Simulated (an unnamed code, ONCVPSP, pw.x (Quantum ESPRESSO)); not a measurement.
## pw.x on fcc Mo: one setting changed

Potential: optimised norm-conserving Vanderbilt (ONCV), ONCVPSP 4.0.1.1 (patched build), PBE; core [Ar] 3d10, reference 4s2 4p6 4d5 5s1; waves: 4s+5s: rc 1.70 bohr, ncon 4, nbas 7, qcut 7.9 1/bohr, 2 projectors; 4p: rc 1.45 bohr, ncon 5, nbas 10, qcut 11.1 1/bohr, 2 projectors, debl 2.1 Ha; 4d: rc 2.70 bohr, ncon 4, nbas 9, qcut 6.2 1/bohr, 2 projectors, debl 3 Ha; local part: polynomial inside 0.90 bohr (lpopt 1, dvloc0 6 Ha); core correction: none.

The reference run (k-mesh 14³, cutoffs 105/420 Ry, Fermi–Dirac 0.01 Ry, mixing_beta 0.4, conv_thr 1e-9, no spin) gives 1.46 GPa at 16.027 Å³/atom, where all-electron LAPW gives 0.44 GPa. This run, with its own iteration cap, changes input_dft to pbee, a wrong or extreme entry chosen on purpose.

```
&control
  calculation='scf', prefix='x', pseudo_dir='./', outdir='./tmp', tstress=.true., disk_io='none'
/
&system
  ibrav=0, nat=1, ntyp=1, ecutwfc=105, ecutrho=420, nbnd=15,
  occupations='smearing', smearing='fd', degauss=0.01, input_dft='pbee'
/
&electrons
  conv_thr=1e-09, mixing_beta=0.4, electron_maxstep=70
/
ATOMIC_SPECIES
Mo 1.0 Mo.UPF
CELL_PARAMETERS angstrom
  0.00000000 2.00112437 2.00112437
  2.00112437 0.00000000 2.00112437
  2.00112437 2.00112437 0.00000000
ATOMIC_POSITIONS crystal
Mo 0.0000 0.0000 0.0000
K_POINTS automatic
14 14 14 0 0 0
```

```bash
pw.x < Mo.scf.in > Mo.scf.out
```

Q: How does the run end?

A: It converges in 9 iterations; the free energy moves by +206.33 eV/atom and the pressure by +214.64 GPa. The name is a misspelling that pw.x reads only in part, so most of exchange and correlation is missing and the result is not meaningful.

```
Exchange-correlation= PBEE
     Message from routine setup:
     using ibrav=0 with symmetry is DISCOURAGED, use correct ibrav instead
     lattice parameter (alat)  =       5.3480  a.u.
     unit-cell volume          =     108.1556 (a.u.)^3
     number of electrons       =        14.00
     number of Kohn-Sham states=           15
     kinetic-energy cutoff     =     105.0000  Ry
     charge density cutoff     =     420.0000  Ry
     scf convergence threshold =      1.0E-09
     Exchange-correlation= PBEE
     number of k points=   104  Fermi-Dirac smearing, width (Ry)=  0.0100
     iteration #  1     ecut=   105.00 Ry     beta= 0.40
     total energy              =    -120.38559901 Ry
     estimated scf accuracy    <       1.03142972 Ry
     iteration #  2     ecut=   105.00 Ry     beta= 0.40
     total energy              =    -120.43452742 Ry
     estimated scf accuracy    <       0.09195202 Ry
     iteration #  3     ecut=   105.00 Ry     beta= 0.40
     total energy              =    -120.46081888 Ry
     estimated scf accuracy    <       0.00161928 Ry
     [... 3 iterations left out ...]
     iteration #  7     ecut=   105.00 Ry     beta= 0.40
     total energy              =    -120.46124302 Ry
     estimated scf accuracy    <       0.00000004 Ry
     iteration #  8     ecut=   105.00 Ry     beta= 0.40
     total energy              =    -120.46124303 Ry
     estimated scf accuracy    <          4.6E-09 Ry
     iteration #  9     ecut=   105.00 Ry     beta= 0.40
     the Fermi energy is    35.4571 ev
!    total energy              =    -120.46124304 Ry
     estimated scf accuracy    <          3.4E-11 Ry
     smearing contrib. (-TS)   =      -0.00508032 Ry
     The total energy is F=E-TS. E is the sum of the following terms:
     one-electron contribution =     -15.98964761 Ry
     hartree contribution      =      14.49155430 Ry
     xc contribution           =      -0.14084495 Ry
     ewald contribution        =    -118.81722445 Ry
     convergence has been achieved in   9 iterations
          total   stress  (Ry/bohr**3)                   (kbar)     P=     2161.08
     Message from routine punch:
     Nothing written, as per user request (disk_io='none')
```

The run took about 22 s on one core of a shared host (Intel(R) Xeon(R) Platinum 8559C, 192 threads, 1488 GiB, load 30).

The version of Quantum ESPRESSO was 7.5.
